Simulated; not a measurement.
The calculation used DFT PBE, scalar-relativistic, plane waves, PAW. Each cell gets a short relaxation within its symmetry: 420 eV, a coarse mesh through Γ, smearing of 0.15 eV, at most 16 steps to 0.08 eV/Å and 0.8 GPa. Magnetic atoms start with parallel moments. Energies are free energies per atom, good to about 0.1 eV/atom between metallic cells, end volumes are rough, and groups of ends are read at 0.1 Å.

The elements of NaLaMnMoO6 can be put on the sites of a database cell of BaEuHfNbO6 (F-43m (No. 216)) in more than one way. Two unrelaxed cells with guessed sizes:

First order: Na on the Ba sites, La on the Eu sites, Mo on the Hf sites, Mn on the Nb sites and O on the O sites.

```
CELL_PARAMETERS angstrom
0.00000 3.92543 3.92543
3.92543 0.00000 3.92543
3.92543 3.92543 0.00000
ATOMIC_POSITIONS crystal
Na 0.25000 0.25000 0.25000
La 0.75000 0.75000 0.75000
Mn 0.50000 0.50000 0.50000
Mo 0.00000 0.00000 0.00000
O 0.74882 0.25118 0.25118
O 0.25118 0.74882 0.74882
O 0.25118 0.25118 0.74882
O 0.74882 0.74882 0.25118
O 0.74882 0.25118 0.74882
O 0.25118 0.74882 0.25118
```

Second order: Mn on the Ba sites, Na on the Eu sites, La on the Hf sites, Mo on the Nb sites and O on the O sites.

```
CELL_PARAMETERS angstrom
0.00000 3.92543 3.92543
3.92543 0.00000 3.92543
3.92543 3.92543 0.00000
ATOMIC_POSITIONS crystal
Na 0.75000 0.75000 0.75000
La 0.00000 0.00000 0.00000
Mn 0.25000 0.25000 0.25000
Mo 0.50000 0.50000 0.50000
O 0.74882 0.25118 0.25118
O 0.25118 0.74882 0.74882
O 0.25118 0.25118 0.74882
O 0.74882 0.74882 0.25118
O 0.74882 0.25118 0.74882
O 0.25118 0.74882 0.25118
```

Question: Which order of the elements ends lower, and by how much?

Answer: The first ends lower, by about 0.46 eV/atom. Both keep their space group. The first ends at 11.6 Å³/atom with a = 7.744 Å. Na is surrounded by 12 O at 2.74 Å, 4 Mn at 3.35 Å, 4 Mo at 3.35 Å and 6 La at 3.87 Å; around La lie 12 O at 2.74 Å, 4 Mn at 3.35 Å, 4 Mo at 3.35 Å and 6 Na at 3.87 Å; Mn is surrounded by 6 O at 1.92 Å, 4 La at 3.35 Å and 4 Na at 3.35 Å; Mo is surrounded by 6 O at 1.95 Å, 4 La at 3.35 Å and 4 Na at 3.35 Å; around O lie 1 Mn at 1.92 Å, 1 Mo at 1.95 Å, 8 O at 2.71–2.76 Å, 2 La at 2.74 Å and 2 Na at 2.74 Å. The second ends at 15.3 Å³/atom with a = 8.487 Å. Na has 12 O at 3.01 Å, 4 La at 3.67 Å and 4 Mo at 3.67 Å; around La lie 6 O at 2.33 Å, 4 Mn at 3.67 Å and 4 Na at 3.67 Å; around Mn lie 12 O at 3.01 Å, 4 La at 3.67 Å and 4 Mo at 3.67 Å; Mo is surrounded by 6 O at 1.92 Å; O has 1 Mo at 1.92 Å, 1 La at 2.33 Å, 4 O at 2.71 Å, 2 Mn at 3.01 Å and 2 Na at 3.01 Å.

No Hubbard U is applied to the 3d shell of Mn. Other magnetic orders may lie lower. Both are trial structures, held by their symmetry.

Time and hardware: of two of the runs behind this (PBE cell relaxation; inputs of 10 atoms), the shorter took 18 s of wall time and the longer 42 s, on one thread of Intel Xeon 6975P-C (Granite Rapids). Launch command: `dft run input.yaml --threads 1 --pin off --max-ram 2816MiB --backend cpu --events-out ev --progress --plain --runs-dir out`. The hosts were shared, and the program was a development build.
